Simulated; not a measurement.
**WSe2 sheet: levels of theory**

The task, for WSe2 sheet: compare levels of theory; the runs are relaxing the atoms and single point.

Program: an electronic-structure code. Level of theory: DFT PBEsol, scalar-relativistic, plane waves, PAW, and further levels as typed in the inputs. These are calculated values, not measurements.

## (1) The structure to begin with

Symmetry: P-6m2, No. 187, hexagonal system. Conventional cell: a = 3.218 Å, b = 3.218 Å, c = 21.380 Å, α = 90.00°, β = 90.00°, γ = 120.00°. Se (site symmetry 3m) has 3 W at 2.51 Å as nearest neighbours. W (site symmetry -6m2) has 6 Se at 2.51 Å as nearest neighbours.

As a file:

```cif
data_structure
_symmetry_space_group_name_H-M 'P 1'
_symmetry_Int_Tables_number 1
_cell_length_a 3.2180
_cell_length_b 3.2180
_cell_length_c 21.3800
_cell_angle_alpha 90.000
_cell_angle_beta 90.000
_cell_angle_gamma 120.000
_cell_volume 191.74
loop_
_atom_site_label
_atom_site_type_symbol
_atom_site_fract_x
_atom_site_fract_y
_atom_site_fract_z
_atom_site_occupancy
Se1 Se 0.66667 0.33333 0.42095 1
W1 W 0.33333 0.66667 0.50000 1
Se2 Se 0.66667 0.33333 0.57905 1
```

## (2) Relaxing the atoms: WSe2 sheet, no spin

Input file input.yaml:

```yaml
crystal:
  lattice:
    - [3.218, 0.0, 0.0]
    - [-1.609, 2.7868697494, 0.0]
    - [0.0, 0.0, 21.38]
  atoms:
    - { symbol: Se, position: [0.6666666667, 0.3333333333, 0.4209541628] }
    - { symbol: W, position: [0.3333333333, 0.6666666667, 0.5] }
    - { symbol: Se, position: [0.6666666667, 0.3333333333, 0.5790458372] }
  periodic: [true, true, false]
scf:
  occupations: { method: gaussian, width: 0.02 }
  n_extra_bands: 6
output:
  forces: true
  stress: false
  write_density: true
  write_potential: true
  elf: true
  volumetric_format: npy
kpoints:
  mp_grid: { grid: [12, 12, 1] }
hamiltonian:
  xc: pbesol
relax:
  f_tol: 0.003
  max_steps: 100
```

The run is started by

```console
dft run input.yaml --threads 8 --pin off --max-ram 24576MiB --backend cpu --events-out ev --progress --plain --runs-dir out
```

Output, cut to the lines that bear on the results:

```text
Warning: crystal.periodic: the lattice vector that does not repeat stood 0.000° off the slab's normal, 21.380 Å along it as the deck builds it. The run solves the slab on a vector along the normal, 30.560 Å long, with every atom where it was (on the deck's vector they left 18.00 Å outside [...]
Warning: RAYON_NUM_THREADS=8 ignored (pool sized by the plan → 8); use --threads N
[...]
scf.n_extra_bands = 6 over 23 filled bands (N_el = 46.0): the run solves 29 bands
[...]
Pseudopotentials: kind: paw
Pseudopotential: Se, paw, valence charge 16, recommended cutoff 420 eV (normal), Se.paw
Pseudopotential: W, paw, valence charge 14, recommended cutoff 420 eV (normal), W.paw
Functional definition: PBEsol
[...]
Crystal: 3 atoms, lattice volume = 274.067 Å³
Basis set: ecut = 420 eV, 5479 PW (Γ), exchange–correlation on 48×48×432 points (8 copies of the dense FFT grid, shifted against one another)
Bands: 29, of which v1, the nominal top of the filled ones, is band 23 counted from 1 (22 counted from 0)
Symmetry: 12 space group operations
Space group: P-6m2 (ITA 187), of the structure as read, at distance tolerance 6.5e-5 Å
k-points: 19 of 144 (time reversal used)
[...]
SCF iter   1: F=—  HF=-21106.699166 eV  |F-HF|=—  |Δ(HF+E_count)|=         —  Δρ=2.57e-3  dr2=1.97e-2  ethr=1.77e-3  ⟨swp⟩=15.9  Hψ=4034  notcnv=0
[...]
relax step   1: F+E_penalty+E_count = -21106.70192260 eV  Δ(F+E_penalty+E_count) = +0.000e0 eV  max|allowed force component| = 5.454e-2 eV/Å  Δτ_max = 0.0000 Å  (7 SCF iters, dr2 threshold 2.25e-7 eV, accepted)
[...]
relax step   5: F+E_penalty+E_count = -21106.70208695 eV  Δ(F+E_penalty+E_count) = -1.643e-4 eV  max|allowed force component| = 1.108e-4 eV/Å  Δτ_max = 0.0030 Å  (5 SCF iters, dr2 threshold 1.00e-7 eV, accepted)
[...]
relax step   6: F+E_penalty+E_count = -21106.70208696 eV  Δ(F+E_penalty+E_count) = -1.095e-8 eV  max|allowed force component| = 1.383e-4 eV/Å  Δτ_max = 0.0000 Å  (3 SCF iters, accepted)
NSCF: frozen V_eff on 19 k-points
[...]
WARN: The input density's exchange-correlation potential varies sharply where the density is thin. Do not read a vacuum level from v_tot or v_xc, or from such a field of the output density. On a cell that repeats whose density bears no net charge and no dipole along the vacuum's axis use [...]
SCF converged after 3 iterations
Free energy (F): -21106.702087 eV
[...]
E sigma→0 (E₀):  -21106.702087 eV
Fermi energy:    -4.280638 eV
[...]
--- Forces (eV/Å), atoms counted from 1 ---
  atom   1  Se    -0.00000000    -0.00000000    -0.00013835
  atom   2  W      0.00000000     0.00000000     0.00000000
  atom   3  Se     0.00000000    -0.00000000     0.00013835
[...]
--- Band table (eV; the first three rows and the last of 19) ---
[...]
  ° read free of the cell's end (the report's vacuum.weakly_bound_levels)
--- Relaxed structure (6 steps of the walk, 4 accepted, 0 SCFs on fresh bases) ---
  F+E_penalty+E_count = -21106.70208696 eV   max|allowed force component| = 1.383e-4 eV/Å
  cell:  # Å, volume = 274.0666 Å³
    - [3.218000000012515, 0.0, 0.0]
    - [-1.6090000000062574, 2.7868697493891617, 0.0]
    - [0.0, 0.0, 30.559999997344]
  atoms:
    - { symbol: Se, position: [0.6666666666666666, 0.33333333333333337, 0.29440422392329024] }
    - { symbol: W, position: [0.33333333333333337, 0.6666666666666667, 0.3498036649518679] }
    - { symbol: Se, position: [0.6666666666666666, 0.33333333333333337, 0.4052031059804454] }
```

Run time: 8.5 s. Hardware: 8 threads of AMD EPYC 7R43 (Zen 3), shared host; peak memory 0.88 GiB.

Step by step:

```
step  E - E(step 1) (eV/cell)  largest force component (eV/Å)
   1                   0.0000                          0.0545
   2                   0.0000                          0.0595
   3                   0.0000                          0.0546
   4                   0.0000                          0.0596
   5                  -0.0002                          0.0001
   6                  -0.0002                          0.0001
```

Step 1 is the start. Steps 2, 4 were tried and not accepted.

Density in a lattice plane of the grid's cell (edges 3.22 and 30.56 Å, at 0.333 of the third edge), which holds Se.

Values in e/Å³, 12 rows by 6 columns:
```
 0.00  0.00  0.00  0.00  0.00  0.00
 0.00  0.00  0.00  0.00  0.00  0.00
 0.00  0.00  0.00  0.00  0.00  0.00
 0.00  0.00  0.00  0.00  0.00  0.00
 0.00  0.00  0.00  0.00  0.00  0.00
 0.00  0.00  0.00  0.00  0.00  0.00
 0.34  0.13  0.35  2.72 14.39  2.57
 0.39  0.49  0.41  0.38  0.38  0.37
 0.04  0.02  0.04  0.12  0.17  0.12
 0.00  0.00  0.00  0.00  0.00  0.00
 0.00  0.00  0.00  0.00  0.00  0.00
 0.00  0.00  0.00  0.00  0.00  0.00
```
Columns run along the first of these edges and rows up along the second, over one cell in 6 and 12 even steps from the bottom left corner. Atoms in the plane (fractional): Se at (0.67, 0.29), Se at (0.67, 0.41).

ELF in the same plane.

Ten even steps from ' ' (0.00) to '@' (0.87):
```
            
            
            
            
            
            
            
            
            
            
--  --@@@@@@
##::####..##
::==::::::::
##::####..##
--  --@@@@@@
            
            
            
            
            
```
Columns run along the first of these edges and rows up along the second, over one cell in 6 and 20 even steps from the bottom left corner. Atoms in the plane (fractional): Se at (0.67, 0.29), Se at (0.67, 0.41).

Both are smooth fields of the valence electrons: close to the nuclei they are not physical.

Outside the cores ELF peaks at 0.89 beside Se, off the lines to its neighbours, 1.0 Å from Se; 0.79 on the Se–W line, 0.9 Å from Se; 0.51 between the atoms, 1.9 Å from W.

## (3) Single point: LDA with spin-orbit coupling

It takes the final geometry of step 2.

Input file input.yaml:

```yaml
crystal:
  lattice:
    - [3.218, 0.0, 0.0]
    - [-1.609, 2.7868697494, 0.0]
    - [0.0, 0.0, 30.5599999973]
  atoms:
    - { symbol: Se, position: [0.6666666667, 0.3333333333, 0.2944042239] }
    - { symbol: W, position: [0.3333333333, 0.6666666667, 0.349803665] }
    - { symbol: Se, position: [0.6666666667, 0.3333333333, 0.405203106] }
  periodic: [true, true, false]
scf:
  occupations: { method: gaussian, width: 0.01 }
  n_extra_bands: 8
output:
  eigenvalues: true
  eigenstates:
    kpoints:
      - [0.0, 0.0, 0.0]
      - [0.016667, 0.016667, 0.0]
      - [0.033333, 0.033333, 0.0]
      - [0.05, 0.05, 0.0]
      - [0.066667, 0.066667, 0.0]
      - [0.1, 0.1, 0.0]
      - [0.133333, 0.133333, 0.0]
      - [0.166667, 0.166667, 0.0]
      - [0.2, 0.2, 0.0]
      - [0.233333, 0.233333, 0.0]
      - [0.25, 0.25, 0.0]
      - [0.266667, 0.266667, 0.0]
      - [0.283333, 0.283333, 0.0]
      - [0.3, 0.3, 0.0]
      - [0.316667, 0.316667, 0.0]
      - [0.333333, 0.333333, 0.0]
      - [0.35, 0.35, 0.0]
      - [0.366667, 0.366667, 0.0]
      - [0.383333, 0.383333, 0.0]
      - [0.4, 0.4, 0.0]
      - [0.025, 0.0, 0.0]
      - [0.05, 0.0, 0.0]
      - [0.075, 0.0, 0.0]
      - [0.1, 0.0, 0.0]
      - [0.5, 0.0, 0.0]
    top_band: c8
    e_range: [-2.5, 3]
kpoints:
  mp_grid: { grid: [12, 12, 1] }
hamiltonian:
  xc: lda
  pseudopotentials: { kind: paw_fr }
magnetization:
  noncollinear: true
  spin_orbit: true
```

The run is started by

```console
dft run input.yaml --threads 8 --pin off --max-ram 24576MiB --backend cpu --events-out ev --progress --plain --runs-dir out
```

Output, cut to the lines that bear on the results:

```text
Warning: RAYON_NUM_THREADS=8 ignored (pool sized by the plan → 8); use --threads N
scf.n_extra_bands = 8 over 46 filled bands (N_el = 46.0): the run solves 54 bands
[...]
Pseudopotentials: kind: paw_fr
Pseudopotential: Se, paw_fr, valence charge 16, recommended cutoff 420 eV (normal), Se.paw#standard-fr
Pseudopotential: W, paw_fr, valence charge 14, recommended cutoff 420 eV (normal), W.paw#standard-fr
Functional definition: SPW92
[...]
non-collinear run that drives no moment, with spin-orbit: no starting moment large enough to seed its density (crystal.atoms[].spin), no starting occupations that ask for one, no magnetisation constraint and no magnetic field, so the semilocal B_xc is pinned to zero
Crystal: 3 atoms, lattice volume = 274.067 Å³
Basis set: ecut = 420 eV, 5479 PW (Γ)
Bands: 54, of which v1, the nominal top of the filled ones, is band 46 counted from 1 (45 counted from 0)
[...]
spin=Noncollinear: Resta preconditioning applied to the charge; magnetization (m_x, m_y, m_z) channels mix plain (no charge-response kernel on spin).
[...]
SCF iter   9: F=-20921.982240 eV  HF=-20921.982240 eV  |F-HF|=1.17e-8  |Δ(HF+E_count)|=   1.30e-7  Δρ=1.76e-6  dr2=1.10e-8  dr2_m=0.00e0 (ungated)  ethr=2.17e-10  |M|=0.00e0 ∫|m|=0.00e0 μB  |m|>n=0.0e0 m-floor=0.0e0 τ_xc=0.0e0  ⟨swp⟩=15.8  Hψ=5593  notcnv=0
[...]
NSCF: frozen V_eff on 25 k-points
SCF converged after 9 iterations
Magnetization: |M| = 0.0000 μB,  M = (+0.0000, +0.0000, +0.0000) μB
Absolute magnetization: 0.0000 μB (∫|m|)
  site 0: m = (+0.0000, +0.0000, +0.0000) μB, |m| = 0.0000 μB  (R = 1.04 Å)
  site 1: m = (+0.0000, +0.0000, +0.0000) μB, |m| = 0.0000 μB  (R = 1.04 Å)
  site 2: m = (+0.0000, +0.0000, +0.0000) μB, |m| = 0.0000 μB  (R = 1.04 Å)
Free energy (F): -20921.982240 eV
[...]
E sigma→0 (E₀):  -20921.982240 eV
Fermi energy:    -4.426679 eV
[...]
--- Band table (eV; the first three rows and the last of 19) ---
[...]
```

It took 24 s on 8 threads of AMD EPYC 7R43 (Zen 3), shared host; peak memory 2.4 GiB.

## (4) Single point: r2SCAN with spin-orbit coupling

It takes the final geometry of step 2.

Edit input.yaml of step 3 so:

```diff
@@ -47,3 +47,3 @@
 hamiltonian:
-  xc: lda
+  xc: r2scan
   pseudopotentials: { kind: paw_fr }
```

The run is started by

```console
dft run input.yaml --threads 8 --pin off --max-ram 24576MiB --backend cpu --events-out ev --progress --plain --runs-dir out
```

Output, cut to the lines that bear on the results:

```text
Warning: RAYON_NUM_THREADS=8 ignored (pool sized by the plan → 8); use --threads N
scf.n_extra_bands = 8 over 46 filled bands (N_el = 46.0): the run solves 54 bands
[...]
[... 1 set-up line as earlier in the session ...]
Pseudopotential: Se, paw_fr, valence charge 16, recommended cutoff 500 eV (meta_gga), Se.paw#standard-fr
Pseudopotential: W, paw_fr, valence charge 14, recommended cutoff 500 eV (meta_gga), W.paw#standard-fr
Functional definition: r2SCAN
[...]
non-collinear run that drives no moment, with spin-orbit: no starting moment large enough to seed its density (crystal.atoms[].spin), no starting occupations that ask for one, no magnetisation constraint and no magnetic field, so the semilocal B_xc is pinned to zero
Crystal: 3 atoms, lattice volume = 274.067 Å³
Basis set: ecut = 500 eV, 6921 PW (Γ), exchange–correlation on 96×96×900 points (64 copies of the dense FFT grid, shifted against one another)
[...]
spin=Noncollinear: Resta preconditioning applied to the charge; magnetization (m_x, m_y, m_z) channels mix plain (no charge-response kernel on spin).
[...]
SCF iter   9: F=-21324.437644 eV  HF=-21324.437644 eV  |F-HF|=3.48e-9  |Δ(HF+E_count)|=   4.78e-7  Δρ=3.50e-6  dr2=6.51e-8  dr2_τ=6.24e-10  dr2_m=0.00e0 (ungated)  ethr=2.17e-10  |M|=0.00e0 ∫|m|=0.00e0 μB  |m|>n=0.0e0 m-floor=0.0e0 τ_xc=0.0e0  ⟨swp⟩=15.7  Hψ=4762  notcnv=0
[...]
NSCF: frozen V_eff on 25 k-points
SCF converged after 9 iterations
Magnetization: |M| = 0.0000 μB,  M = (+0.0000, +0.0000, +0.0000) μB
Absolute magnetization: 0.0000 μB (∫|m|)
  site 0: m = (+0.0000, +0.0000, +0.0000) μB, |m| = 0.0000 μB  (R = 1.04 Å)
  site 1: m = (+0.0000, +0.0000, +0.0000) μB, |m| = 0.0000 μB  (R = 1.04 Å)
  site 2: m = (+0.0000, +0.0000, +0.0000) μB, |m| = 0.0000 μB  (R = 1.04 Å)
Free energy (F): -21324.437644 eV
[...]
E sigma→0 (E₀):  -21324.437644 eV
Fermi energy:    -4.258954 eV
[...]
--- Band table (eV; the first three rows and the last of 19) ---
[...]
  the weakly bound empty levels are not read free of the cell's end (spinor_tau)
```

Wall time 43 s (8 threads of AMD EPYC 7R43 (Zen 3), shared host); peak memory 3.5 GiB.

(Part 1 of 2 ends here.)
